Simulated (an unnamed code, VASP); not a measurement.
**Cross-check of Al27BN26 (B_N) between VASP and the unnamed code**

Wanted: the spread between two codes on one cell, functional and k mesh. Of the first pair: The cell is taken from a series of runs on this material, whose earlier steps may have relaxed, scaled, displaced or heated it; both programs get it as it stands.

Program: the unnamed code. Level of theory: plane waves, with VASP 6.6.1 beside it; r2SCAN. Results are calculated unless marked as measured.

**1. The starting structure**

The cell holds 54 atoms: 27 Al, 26 N and 1 B. Cell: a = 9.269 Å, b = 9.269 Å, c = 9.269 Å, α = 60.0°, β = 60.0°, γ = 60.0°. It derives from AlN (AlN (F-43m)). Nearest the centre at fractional (0.417, 0.417, 0.417): B54 at 0.00 Å, Al23 at 1.90 Å, Al15 at 1.91 Å, Al14 at 1.91 Å, Al17 at 1.91 Å, N49 at 3.14 Å, N41 at 3.14 Å, N46 at 3.14 Å. The cell carries charge −2.

Coordinates:

```xyz
54
Lattice="0.0000 6.5542 6.5542 6.5542 0.0000 6.5542 6.5542 6.5542 0.0000" Properties=species:S:1:pos:R:3 pbc="T T T"
Al    6.5557   13.1028    6.5527
Al    2.1829    8.7309    6.5492
Al    4.3644   10.9113    6.5527
Al    8.7374   13.0995    8.7341
Al    4.3689    8.7312    8.7350
Al    6.5506    4.3613    2.2016
Al   10.9179   13.1027   10.9151
Al    6.5502    2.1972    4.3652
Al    8.7147    4.3615    4.3653
Al    6.5522    8.7308    2.1797
Al    2.1835    4.3622    2.1806
Al    4.3688    6.5433    2.2017
Al    8.7380    8.7314    4.3660
Al    4.3633    4.3564    4.3603
Al    6.5610    6.5541    4.3517
Al    4.3682    2.1971    6.5474
Al    6.5601    4.3485    6.5571
Al    8.7125    6.5419    6.5457
Al    6.5553   10.9112    4.3612
Al    2.2045    6.5431    4.3656
Al    4.3686    8.7072    4.3656
Al    2.2043    4.3611    6.5475
Al    4.3548    6.5541    6.5577
Al    6.5488    8.7050    6.5458
Al    4.3682    4.3614    8.7114
Al    6.5484    6.5417    8.7093
Al    8.7353    8.7282    8.7324
N     1.0956    1.0885    1.0925
N     3.2762    3.2691    1.0937
N     5.4635    5.4555    1.0894
N     3.2761    1.0897    3.2733
N     5.4583    3.2321    3.2361
N     7.6884    5.4620    3.2337
N     5.4629    1.0851    5.4600
N     7.6878    3.2301    5.4660
N     9.8328    5.4547    5.4590
N     1.0964    3.2692    3.2731
N     3.2390    5.4510    3.2357
N     5.4692    7.6816    3.2332
N     3.2393    3.2322    5.4553
N     7.6869    7.6796    5.4528
N     5.4689    3.2301    7.6846
N     7.6865    5.4491    7.6835
N     9.8327    7.6372    7.6415
N     1.0922    5.4555    5.4600
N     3.2362    7.6815    5.4660
N     5.4621    9.8253    5.4592
N     3.2368    5.4617    7.6853
N     5.4558    7.6795    7.6838
N     7.6447    9.8250    7.6416
N     5.4616    5.4547    9.8296
N     7.6444    7.6373    9.8294
N     9.8334    9.8262    9.8304
B     5.4658    5.4602    5.4628
```

**2. VASP: single point, r2SCAN, pair 1**

A single point takes one fixed geometry, so differences don't come from the geometry; what else differs is listed under the comparison.

Lines of VASP's logs that name or quote its potential files are left out.

File INCAR:

```
SYSTEM = Al27BN26
PREC = Accurate
ENCUT = 580
EDIFF = 1E-06
NELM = 120
ISMEAR = -1
SIGMA = 0.01
LREAL = Auto
ALGO = Normal
METAGGA = R2SCAN
LASPH = .TRUE.
NELECT = 216
NBANDS = 152
LORBIT = 11
LWAVE = .FALSE.
LCHARG = .FALSE.
ISIF = 2
ISYM = 0
GGA_COMPAT = .FALSE.
EFERMI = MIDGAP
LMIXTAU = .TRUE.
KPAR = 4
```

File POSCAR:

```
Al27BN26
1.0
    0.0000000000      6.5541898631      6.5541898631
    6.5541898631      0.0000000000      6.5541898631
    6.5541898631      6.5541898631      0.0000000000
Al N B
27 26 1
Direct
    0.9993432447      0.0004298204      0.9998005795
    0.9991477714      0.0000914525      0.3329577884
    0.9993263203      0.0004449205      0.6654551035
    0.9990710662      0.3335255109      0.9995770692
    0.9991590798      0.3335808529      0.3329997983
    0.0009356095      0.3349695982      0.6644899735
    0.9993493755      0.6660123704      0.9997773519
    0.0009308619      0.6650907674      0.3343054396
    0.0009236675      0.6651046119      0.6645282823
    0.3324787382      0.0000800482      0.9996141326
    0.3325637945      0.0001458986      0.3329997298
    0.3338460310      0.0020732164      0.6644859785
    0.3325618677      0.3335698836      0.9996167517
    0.3321052588      0.3331608979      0.3325700540
    0.3314538751      0.3325078688      0.6685299096
    0.3338574473      0.6651041574      0.0013680097
    0.3315033999      0.6689410313      0.3319640665
    0.3337616316      0.6649387381      0.6643664229
    0.6649968930      0.0004027399      0.9997631793
    0.6640162518      0.0020587050      0.3342911811
    0.6640227084      0.0020553853      0.6644761737
    0.6640234167      0.3349527835      0.0013717300
    0.6680436715      0.3324919053      0.3319451963
    0.6638526529      0.3348670384      0.6643043814
    0.6640534433      0.6650884714      0.0013841819
    0.6638929726      0.6649157632      0.3341979848
    0.6656255867      0.6667081908      0.6660760237
    0.0828059911      0.0838854292      0.0832675546
    0.0828887721      0.0839747252      0.4158887147
    0.0824947404      0.0837129924      0.7498805845
    0.0829120755      0.4165037082      0.0833437758
    0.0770393117      0.4167054075      0.4160891646
    0.0768428658      0.4165425800      0.7565148016
    0.0825624202      0.7504978563      0.0829993889
    0.0769207320      0.7570444024      0.4159146402
    0.0824588833      0.7504390174      0.7497904548
    0.4154571532      0.0839336777      0.0833413864
    0.4155910265      0.0780998395      0.4160904295
    0.4154290644      0.0778773556      0.7565859467
    0.4156283696      0.4167145844      0.0775194108
    0.4154177637      0.4165359161      0.7562832603
    0.4154450807      0.7570301900      0.0773901017
    0.4154685041      0.7568374715      0.4159194959
    0.4154575461      0.7504337199      0.7497810245
    0.7493863461      0.0836629919      0.0829767909
    0.7561108668      0.0778632085      0.4158951192
    0.7493256220      0.0836061061      0.7497666689
    0.7560132020      0.4165591542      0.0772978665
    0.7558131959      0.4165295272      0.4158786677
    0.7492814480      0.4166268554      0.7497640845
    0.7493527270      0.7503962424      0.0828960463
    0.7493124283      0.7504035827      0.4159388689
    0.7493857825      0.7504779105      0.7498399788
    0.4163077327      0.4171685429      0.4167783830
```

File KPOINTS:

```
Points of the shifted mesh
8
Reciprocal
 0.2500000000  0.2500000000  0.2500000000 1
 0.2500000000  0.2500000000  0.7500000000 1
 0.2500000000  0.7500000000  0.2500000000 1
 0.2500000000  0.7500000000  0.7500000000 1
 0.7500000000  0.2500000000  0.2500000000 1
 0.7500000000  0.2500000000  0.7500000000 1
 0.7500000000  0.7500000000  0.2500000000 1
 0.7500000000  0.7500000000  0.7500000000 1
```

PAW data sets: Al, N and B (PBE family, release 64).

Command:

```
$ mpirun -np 8 vasp_std
```

Numbers of over 12 decimals in the logs are rounded to 6 here.

What it wrote:

```text
[banner, memory and clock lines left out]
running    8 mpi-ranks, on    1 nodes
[...]
|                                                                             |
|           W    W    AA    RRRRR   N    N  II  N    N   GGGG   !!!           |
|           W    W   A  A   R    R  NN   N  II  NN   N  G    G  !!!           |
|           W    W  A    A  R    R  N N  N  II  N N  N  G       !!!           |
|           W WW W  AAAAAA  RRRRR   N  N N  II  N  N N  G  GGG   !            |
|           WW  WW  A    A  R   R   N   NN  II  N   NN  G    G                |
|           W    W  A    A  R    R  N    N  II  N    N   GGGG   !!!           |
|                                                                             |
|     For optimal performance we recommend to set                             |
|       NCORE = 2 up to number-of-cores-per-socket                            |
|     NCORE specifies how many cores store one orbital (NPAR=cpu/NCORE).      |
|     This setting can greatly improve the performance of VASP for DFT.       |
[...]
DAV:   5    -0.611840464275E+03   -0.26171E-01   -0.26157E-01  3072   0.138E+00BRMIX: very serious problems
 the old and the new charge density differ
 old charge density:   214.00000 new  216.00000
BRMIX: very serious problems
BRMIX: very serious problems
 the old and the new charge density differ
 old charge density:   214.00000 new  216.00000
 the old and the new charge density differ
 old charge density:   214.00000 new  216.00000
BRMIX: very serious problems
 the old and the new charge density differ
 old charge density:   214.00000 new  216.00000
    0.466E+01
DAV:   6    -0.508836746898E+03    0.10300E+03   -0.22074E+02  2808   0.324E+01    0.206E+01
DAV:   7    -0.488515612294E+03    0.20321E+02   -0.10045E+01  2760   0.960E+00    0.117E+01
DAV:   8    -0.509748030975E+03   -0.21232E+02   -0.19875E+01  2824   0.118E+01    0.731E+00
DAV:   9    -0.487679735228E+03    0.22068E+02   -0.11208E+01  2552   0.990E+00    0.123E+00
[...]
DAV:  20    -0.492099717963E+03   -0.81121E-04   -0.38416E-05  2760   0.209E-02    0.360E-02
DAV:  21    -0.492099763379E+03   -0.45416E-04   -0.31307E-05  2600   0.232E-02    0.227E-02
DAV:  22    -0.492099762708E+03    0.67096E-06   -0.35450E-06  2440   0.663E-03
   1 F= -.49209976E+03 E0= -.49209976E+03  d E =0.000000E+00
```

OUTCAR, selected parts (step 2):

```text
  Total       32.1791350     32.1631149     32.1645423     -0.8590668     -0.8669760     -0.8456104
  in kB       91.5583377     91.5127560     91.5168173     -2.4442772     -2.4667810     -2.4059901
  external PRESSURE =      91.5293037 kB  Pullay stress =       0.0000000 kB

 POSITION                                       TOTAL-FORCE (eV/Angst)
 -----------------------------------------------------------------------------------
      6.55570     13.10277      6.55270         0.043060      0.048917      0.042672
      2.18287      8.73087      6.54920         0.032522      0.029420      0.087572
      4.36444     10.91129      6.55269         0.037325      0.043916      0.036420
      8.73741     13.09952      8.73409         0.034426      0.086000      0.037208
      4.36890      8.73122      8.73503         0.017395      0.037871      0.042610
      6.55065      4.36133      2.20159         0.064093      0.047131      0.034127
     10.91790     13.10266     10.91510         0.048355      0.038752      0.049592
      6.55023      2.19720      4.36523         0.065897      0.032572      0.055100
      8.71467      4.36150      4.36528         0.033862      0.036774      0.045719
      6.55219      8.73079      2.17965         0.087817      0.032787      0.034853
      2.18350      4.36223      2.18064         0.043107      0.013191      0.041169
      4.36876      6.54326      2.20168         0.049888      0.059765      0.027081
      8.73796      8.73135      4.36595         0.042433      0.039681      0.017071
      4.36333      4.35641      4.36028        -0.011422     -0.006291     -0.010683
[...]
-----------------------------------------------------------------------------------
    total drift:                               -0.034996     -0.062221     -0.040749

  FREE ENERGIE OF THE ION-ELECTRON SYSTEM (eV)
  ---------------------------------------------------
  free  energy   TOTEN  =      -492.0997627083 eV

  energy  without entropy=     -492.0997627083  energy(sigma->0) =     -492.09976271

[... 1 further part left out ...]
```

The cell is charged against a uniform background.

The run ends at a pressure of 9.15 GPa, with forces up to 0.12 eV/Å.

**3. The unnamed code: single point, r2SCAN, pair 1**

The unnamed code runs on its PAW soft_1 files.

The same cell, functional, mesh and smearing now go to the unnamed code.

File input.yaml:

```yaml
crystal:
  checkpoint: "../qm2.relax.run"
  host: checkpoint
total_charge: -2
basis:
  ecutwfc: 500
  xc_grid: 2
hamiltonian:
  xc: r2scan
  pseudopotentials: { kind: paw, paw: { folder: soft_1 } }
kpoints:
  mp_grid: { grid: [2, 2, 2], shift: [0.5, 0.5, 0.5] }
scf:
  occupations: { method: fermi_dirac, width: 0.01 }
  max_iter: 80
output:
  forces: true
  eigenvalues: true
  charged_corrections:
    epsilon: 4.64
    static_epsilon: 8.51
    defect_position: [0.416667, 0.416667, 0.416667]
  eigenstates: { localisation: true }
  populations: true
checkpoint:
  read: "../qm2.relax.run"
  write: "../qm2.point.run"
  compress: false
  write_wavefunctions: false
  write_every: 100000
```

Command:

```
$ dft run input.yaml --threads 4 --pin off --max-ram 7536MiB --backend cpu --events-out ev --progress --plain --runs-dir out
```

What it wrote:

```text
crystal.checkpoint: the structure is that of <dir>, a `relax` run, at its step 6: its result, under r2scan at a charge of -2 e; 54 atoms read, 0 with a starting moment; crystal.structure_sha256 for this input is
Engine: dft, aarch64-unknown-linux-gnu
Pseudopotentials: kind: paw
Pseudopotential: Al, paw, valence charge 3, recommended cutoff 500 eV (meta_gga), soft_1/Al.paw
Pseudopotential: N, paw, valence charge 5, recommended cutoff 500 eV (meta_gga), soft_1/N.paw
Pseudopotential: B, paw, valence charge 3, recommended cutoff 500 eV (meta_gga), soft_1/B.paw
Functional definition: r2SCAN
  parameter k0 = 0.174
  parameter k1 = 0.065
  parameter a1 = 4.9479
  exchange = r2scan_x(k0 = k0, k1 = k1, a1 = a1)
  correlation = r2scan_c
Crystal: 54 atoms, lattice volume = 563.102 Å³
Basis set: ecut = 500 eV, 14331 PW (Γ), exchange–correlation on 144×144×144 points (8 copies of the dense FFT grid, shifted against one another)
Bands: 162, of which v1, the nominal top of the filled ones, is band 108 counted from 1 (107 counted from 0)
Symmetry: 1 space group operations
Space group: P1 (ITA 1), of the structure as read, at distance tolerance 8.3e-5 Å
k-points: 4 of 8 (time reversal used)
Non-local potential: Al, projectors of the file, l = 0: 2, l = 1: 2, l = 2: 1
Non-local potential: N, projectors of the file, l = 0: 2, l = 1: 2, l = 2: 1
Non-local potential: B, projectors of the file, l = 0: 2, l = 1: 2, l = 2: 1
PAW form: soft (Blöchl's): semilocal exchange-correlation on the pseudo side does not see the compensation charge
PAW frozen core: Al, regenerated for the run's functional (the file was generated under x = pbe(κ = 0.804, μ = 0.219515), c = pbe(β = 0.066725))
PAW frozen core: N, regenerated for the run's functional (the file was generated under x = pbe(κ = 0.804, μ = 0.219515), c = pbe(β = 0.066725))
PAW frozen core: B, regenerated for the run's functional (the file was generated under x = pbe(κ = 0.804, μ = 0.219515), c = pbe(β = 0.066725))
PAW one-centre angular grid: Al, 302 points (default); XC on 160 Gauss nodes
PAW one-centre angular grid: N, 302 points (default); XC on 160 Gauss nodes
PAW one-centre angular grid: B, 302 points (default); XC on 223 of its mesh's 2233 points in the sphere
Initial density: read from a saved state, or passed on in memory by an earlier SCF of this step, an earlier step, the calling program or the single point that the run made first
Stability of the state it starts from, as read at its close in the unpolarized treatment: not read negative (Ritz values of 1 − χ₀K, real part plus size of imaginary part, from 0.96 to 1.7, by its mixing steps under no symmetry)
Initial wavefunctions: pseudopotential atomic-orbital guess — the wavefunctions supplied were not used: k-point sampling differs
Functional: x = r2scan, c = r2scan; τ floored in thin density (d = 2e-4 eV/Å³)
iter 1 solved again at ethr=3.44e-5 eV; its pass at ethr=3.10e-3 eV (dr2=7.43e-2 eV) is discarded
SCF iter   1: F=—  HF=-24813.711951 eV  |F-HF|=—  |Δ(HF+E_count)|=         —  Δρ=3.88e-3  dr2=7.78e-2  dr2_τ=6.87e-3  ethr=3.44e-5  ⟨swp⟩=11.8  Hψ=4468  notcnv=0
preconditioner: auto → Resta (q_TF=auto, 2.326 Å⁻¹)  ε∞=3.7  [insulator: Δε(μ)=1.674 eV  Ē_g=14.076 eV  σ=0.010 eV  W_gap=1.00  n_scr=112 (ndim 8)  ℏωp=23.0 eV  f_vac=0.000  D(μ)=0.00/eV (n_scr^D=0)  ε∞_Penn≈3.7]
SCF iter   2: F=—  HF=-24813.695314 eV  |F-HF|=—  |Δ(HF+E_count)|=   1.66e-2  Δρ=1.53e-3  dr2=6.94e-3  dr2_τ=1.48e-3  ethr=3.44e-5  ⟨swp⟩=2.0  Hψ=1086  notcnv=0  defer=147
SCF iter   3: F=—  HF=-24813.696759 eV  |F-HF|=—  |Δ(HF+E_count)|=   1.44e-3  Δρ=6.84e-4  dr2=1.49e-3  dr2_τ=7.56e-5  ethr=3.21e-6  ⟨swp⟩=2.0  Hψ=580  notcnv=0  defer=147
SCF iter   4: F=—  HF=-24813.697171 eV  |F-HF|=—  |Δ(HF+E_count)|=   4.12e-4  Δρ=8.96e-5  dr2=4.22e-5  dr2_τ=5.09e-6  ethr=6.88e-7  ⟨swp⟩=3.0  Hψ=949  notcnv=0  defer=147
SCF iter   5: F=—  HF=-24813.696940 eV  |F-HF|=—  |Δ(HF+E_count)|=   2.31e-4  Δρ=2.62e-5  dr2=3.22e-6  dr2_τ=2.85e-7  ethr=1.95e-8  ⟨swp⟩=2.0  Hψ=829  notcnv=0  defer=147
SCF iter   6: F=—  HF=-24813.696941 eV  |F-HF|=—  |Δ(HF+E_count)|=   8.25e-7  Δρ=1.14e-5  dr2=6.50e-7  dr2_τ=1.08e-7  ethr=1.49e-9  ⟨swp⟩=2.0  Hψ=932  notcnv=0  defer=147
SCF iter   7: F=-24813.696941 eV  HF=-24813.696941 eV  |F-HF|=3.79e-9  |Δ(HF+E_count)|=   1.34e-7  Δρ=2.62e-6  dr2=2.47e-8  dr2_τ=2.68e-9  ethr=4.63e-11  ⟨swp⟩=13.8  Hψ=4128  notcnv=0
SCF 1 converged in 7 iterations: F = -24813.696941 eV  dr2 = 2.47e-8
  greatest PAW one-centre occupation: 0.800 electrons in one spin orbital (limit 2), on the N atom at site 45 (counted from 0), in its partial waves of l = 0
SCF converged after 7 iterations
Free energy (F): -24813.696941 eV
Harris-Foulkes:  -24813.696941 eV  (|F-HF|=3.79e-9)
Internal energy: -24813.696941 eV  (E = F + TS)
E sigma→0 (E₀):  -24813.696941 eV
Fermi energy:    10.113742 eV
[...]
atom  41  Al     0.03760733     0.03371965     0.03727891
  atom  42  N     -0.03849845    -0.03676559    -0.03850406
  atom  43  Al     0.03759116     0.05175685     0.06282607
  atom  44  N     -0.01438546    -0.07293577    -0.08439258
  atom  45  Al     0.02409658     0.06870363     0.07203287
  atom  46  N     -0.03506357    -0.03191547    -0.03645814
  atom  47  Al     0.04506124     0.04086871     0.04454191
  atom  48  N     -0.04225167    -0.03104623    -0.03853627
  atom  49  Al     0.04197966     0.03603604     0.03166871
  atom  50  N     -0.03374854    -0.03467497    -0.03710487
  atom  51  Al     0.04700472     0.04196755     0.04349294
  atom  52  N     -0.03772917    -0.03904831    -0.03234468
  atom  53  Al     0.05149988     0.04443213     0.05080578
  atom  54  N     -0.05197430    -0.05502432    -0.05313097
  max |Σ_I F_I| component: 7.51e-3 eV/Å
--- Charged-cell corrections in eV (Makov–Payne, q = -2.000 e, ε = 4.640 of the electrons, 8.510 with the ions) ---
  F (periodic)     = -24813.696941  (uncorrected; the corrections below are reported, never added to it)
  E_corr1          = +2.170906  (monopole, q²α_M/2εL)
  F Makov-Payne    = n/a  (the rows are of the electrons' constant alone; dft place-levels tells what screens the charge)
  no potential alignment in this run, which stands beside a crystal: run the host's input off dft write-host-input, and read the two finished runs by dft place-levels (neither reads a slab, a wire or a sheet, whose cell leaves a vacuum)
--- Band table (eV) ---
  k-point 0: bands = [... 104 lower, 6.4783, 9.0305, 9.2555, 9.2563, 11.6878, 11.7246, 11.7249, 12.1454, ... 50 higher]
  k-point 1: bands = [... 104 lower, 6.4739, 8.7910, 9.0713, 9.1333, 10.9757, 11.9693, 11.9857, 12.6116, ... 50 higher]
  k-point 2: bands = [... 104 lower, 6.4740, 8.7915, 9.0714, 9.1328, 10.9756, 11.9691, 11.9860, 12.6113, ... 50 higher]
  k-point 3: bands = [... 104 lower, 6.4739, 8.7909, 9.0714, 9.1334, 10.9757, 11.9692, 11.9858, 12.6116, ... 50 higher]
--- Löwdin populations: 54 sites ---
  site symbol       q [e]
     0     Al      1.9065
     1      N      6.0668
     2     Al      1.9113
     3      N      6.0668
     4     Al      1.9067
     5      N      6.0620
     6     Al      1.9113
     7      N      6.0668
     8     Al      1.9123
     9      N      6.0689
    10     Al      1.9027
    11      N      6.0693
    12     Al      1.9068
    13      N      6.0619
    14     Al      1.9028
    15      N      6.0692
    16     Al      1.9023
    17      N      6.0620
    18     Al      1.9113
    19      N      6.0668
    20     Al      1.9123
    21      N      6.0689
    22     Al      1.9027
    23      N      6.0693
[...]
46     Al      1.9022
    47      N      6.0572
    48     Al      1.9023
    49      N      6.0620
    50     Al      1.9022
    51      N      6.0571
    52     Al      1.9204
    53      N      6.0572
  spilling = 0.008228 (of n_electrons = 216.000000)
```

The job ended after 49 s (4 threads of Arm Neoverse V1, shared host; peak memory 2.5 GiB).

Reading the cycles: dr2 is the Hartree energy of the density residual (eV), the measure of convergence; HF is the Harris–Foulkes estimate of the energy, which meets the free energy F at convergence.

**4. Side by side**

Known differences besides the potentials themselves: VASP keeps PBE cores, the unnamed code makes them for the functional; the cutoff is 500 eV in the unnamed code and 580 eV in VASP (PREC = Accurate, projectors in real space). Total energies have different zeros and are not compared.

Compared:

```csv
quantity,unnamed code,VASP,difference
gap on the k mesh (eV),1.719,1.709,+0.010
```

Forces on 9 of the 54 atoms, those with the largest forces and the largest differences (eV/Å; atoms numbered as in POSCAR):

| atom | unnamed code x, y, z | VASP x, y, z |
| --- | --- | --- |
| Al15 | 0.070, 0.070, 0.027 | 0.078, 0.080, 0.023 |
| Al17 | 0.075, 0.030, 0.073 | 0.083, 0.027, 0.082 |
| Al23 | 0.024, 0.069, 0.072 | 0.018, 0.079, 0.080 |
| N33 | -0.081, -0.078, -0.012 | -0.089, -0.076, -0.005 |
| N35 | -0.080, -0.012, -0.083 | -0.088, -0.005, -0.082 |
| N39 | -0.082, -0.083, -0.005 | -0.081, -0.091, 0.001 |
| N42 | -0.083, -0.013, -0.078 | -0.081, -0.006, -0.086 |
| N46 | -0.006, -0.084, -0.080 | 0.001, -0.092, -0.078 |
| N48 | -0.014, -0.073, -0.084 | -0.007, -0.071, -0.092 |

The forces differ by 4.0 meV/Å r.m.s., which is 8.4 % of the r.m.s. force of 0.048 eV/Å (both taken over all components). A gap on the mesh is an upper bound, since the band edges may lie between its points. VASP's last cycles still show a density residual of 2e-03, so its state may not be settled. The cell carries a charge of -2 e against a uniform background, so its pressure also hangs on how the neutralising background is counted, and in a defect's cell a gap may be the spacing between its levels.

(Part 1 of 2 ends here.)

[Lines on the potential files, build, host, timing and source positions are cut from VASP's logs without a mark.]

[Logs are printed without paths, hosts, clocks, repeated set-up lines and the standing remarks that a program may print on its own settings, such as how far it seeks lower states.]

[Hosts, paths, dates, database ids (printed as entryN), source tags and the programs' standing remarks are cut or masked in the printed files.]

[VASP runs that did not converge can be left out without a line of their own.]
